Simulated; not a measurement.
Equation of state of cobalt, omega (AlB2-type)

These are results of an electronic-structure code, DFT, PBEsol, plane waves (420 eV) with PAW, scalar-relativistic, not measurements. (PAW data from PBE, frozen cores regenerated.)

The cell is scaled uniformly from the relaxed one, with fractional coordinates and shape fixed. Energies are extrapolated to zero smearing, pressures are those at the given smearing. Magnetic state: spin not included. It is not the lowest magnetic state of this structure.

```tsv
V (Å³/atom)	E − E₀ (meV/atom)	P (GPa)
8.913	150.6	46.96
9.318	59.7	27.61
9.723	12.6	12.25
10.129	0.1	0.03
10.534	15.2	-9.69
10.939	52.2	-17.39
11.344	106.5	-23.49
```

**Question.** Fit a third-order Birch-Murnaghan equation.

**Answer.** V₀ = 10.09 Å³/atom, B₀ = 275 GPa, B₀′ = 4.7.

Run times: 7 timed runs behind this (PBEsol equation of state; inputs of 3 atoms) took 2.8 to 4.8 s of wall time each (median 4 s), on 2 threads of Arm Neoverse V1. The hosts were shared with other jobs. The program was a development build.
